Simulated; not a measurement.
# Structures of BaTl2B: which is lowest?

Plane-wave DFT with scalar-relativistic PAW potentials, cutoff 420 eV, Γ-centred meshes chosen by cell and gap, Gaussian smearing with energies taken to zero width. Every cell was relaxed (cell and atoms) in a run of its own, within the symmetry of its start. Functional: PBE.

Relaxed structures (starts from databases or built by putting these elements on another compound's sites):
A. R-3m, 4 atoms in the computed cell, a = 4.318 Å, c = 20.967 Å; sites (symmetry × multiplicity) Ba -3m × 3, Tl 3m × 6, B -3m × 3; start: built
B. I-42d, 8 atoms in the computed cell, a = 7.247 Å, c = 10.191 Å; sites (symmetry × multiplicity) Ba -4.. × 4, Tl .2. × 8, B -4.. × 4; start: built

Q: Rank them by energy. Could pressure change the order?

A:
| structure | group | E − E(lowest) (meV/atom) | V (Å³/atom) | gap on mesh (eV) |
| --- | --- | --- | --- | --- |
| A | R-3m | 0.0 | 28.21 | 0.00 |
| B | I-42d | 98 | 33.45 | 0.00 |

A is lowest, 98 meV/atom under B. The lowest is also the densest of these, so pressure wouldn't bring one of the others in at first order. Other structures may lie lower than all of these, and vibrations aren't counted.

Spin-orbit coupling is left out, which matters for the bands of heavy elements. For Tl, Pb and Bi spin-orbit coupling shifts energies too.

Of two timed runs behind this (PBE cell relaxation; inputs of 4 to 8 atoms), the shorter took 2 min of wall time and the longer 12 min, on one thread of Arm Neoverse V1 or Intel Xeon at 2.5 GHz (Skylake/Cascade Lake). Launch command: `dft run input.yaml --threads 1 --pin off --max-ram 2560MiB --backend cpu --events-out ev --progress --plain --runs-dir out`. The hosts were shared, so the times are rough. The program was a development build.
